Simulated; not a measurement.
Put Sc2GaS in P-6m2 (No. 187): Sc on 1f and 1c; Ga on 1e; S on 1d.

Method: DFT PBE, scalar-relativistic, plane waves, PAW. Cutoff 420 eV, Γ-centred mesh, Gaussian smearing, no spin polarisation.

Formation energies are uncorrected and refer to the elements' standard structures at the same level.

Task: Which cell and coordinates does it relax to?

Result:

Space group P-6m2 (No. 187). a = 4.589 Å, b = 4.589 Å, c = 5.311 Å, α = 90.00°, β = 90.00°, γ = 120.00°
```csv
atom,site,symmetry,x,y,z
Sc,1f,-6m2,0.6667,0.3333,0.5000
Sc,1c,-6m2,0.3333,0.6667,0.0000
Ga,1e,-6m2,0.6667,0.3333,0.0000
S,1d,-6m2,0.3333,0.6667,0.5000
```

Around Sc on its first site lie 3 S at 2.65 Å and 2 Ga at 2.66 Å; Sc on its second site is surrounded by 3 Ga at 2.65 Å and 2 S at 2.66 Å; around Ga lie 5 Sc at 2.65–2.66 Å; S is surrounded by 5 Sc at 2.65–2.66 Å. Another local minimum with the same sites may exist.

Task: Where does its energy lie, and is it a metal?

Result: The formation energy is −0.80 eV/atom and the gap on the 12×12×10 mesh of the 4-atom cell is 0 eV (a metal).

The last run used Gaussian smearing of 0.10 eV. An odd number of electrons in the primitive cell allows no gap without spin; a larger cell or a magnetic state could open one. The reference form of S is held partly by dispersion forces, which this level lacks. Symmetry constrained the relaxation, so the result can be a saddle point. Another cell of Sc2GaS relaxed alike, in P4/mmm, lies 165 meV/atom lower, so this cell isn't the stable form at this level.

Wall time of the runs with 4 atoms in the input, where recorded: PBE single point (2 runs), 7.8 to 28 s each; PBE cell relaxation (3 runs), 58 s to 3.5 min each. They ran on one thread of Intel Xeon Platinum 8175M (Skylake/Cascade Lake). Launch command: `dft run input.yaml --threads 1 --pin off --max-ram 2560MiB --backend cpu --events-out ev --progress --plain --runs-dir out`. The times give a sense of scale, and aren't a controlled comparison. The hosts were shared, and the program was a development build.
